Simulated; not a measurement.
# Y2Ti2O7 — ⁴⁹Ti nuclear quadrupole resonance

Cell: a measured structure from the Crystallography Open Database (COD), ions relaxed with PBE at fixed cell.

Space group Fd-3m:1 (No. 227); a = 10.0986 Å.

```csv
site,Wyckoff,site symmetry,x,y,z
Y,16d,.-3m,0.1250,0.1250,0.6250
Ti,16c,.-3m,0.6250,0.6250,0.1250
O9,48f,2.mm,0.9552,0.7500,0.2500
O21,8b,-43m,0.0000,0.0000,0.5000
```

One atom of each set is listed; the run and its k-mesh use a cell of 22 atoms with edges of 7.14, 7.14, 7.14 Å.

The numbers come from a DFT calculation (r2SCAN, plane waves and PAW, scalar-relativistic, 500 eV cutoff, Γ-centred 4×4×4 k-points, Fermi–Dirac smearing 0.02 eV).

⁴⁹Ti: I = 7/2, Q = 247.0 mb (year-2017 value). Static lattice, zero field.

(1) The simulated lines lie at 1.91, 3.82, 5.73 MHz. What are |C_Q|, η and |V_zz| at Ti?

## Answers

(1) For I = 7/2 and η = 0 the lines are |C_Q|/14 times 1, 2 and 3; η shifts the lowest up most. Here |C_Q| = 26.7 MHz, η = 0.00 and |V_zz| = 4.48 × 10²¹ V/m². The calculation gives V_zz positive; the lines don't show the sign. The site has 6 O at 1.96 Å.

An axis of threefold or higher order runs through Ti, so V_zz lies along it and η is zero.

Timing: the run behind this (22 atoms in its input) took 25 s (wall time) on one thread of Intel Xeon 6975P-C (Granite Rapids). Launch command: `dft run input.yaml --threads 1 --pin off --max-ram 2560MiB --backend cpu --events-out ev --progress --plain --runs-dir out`. The host was shared, and the program was a development build.
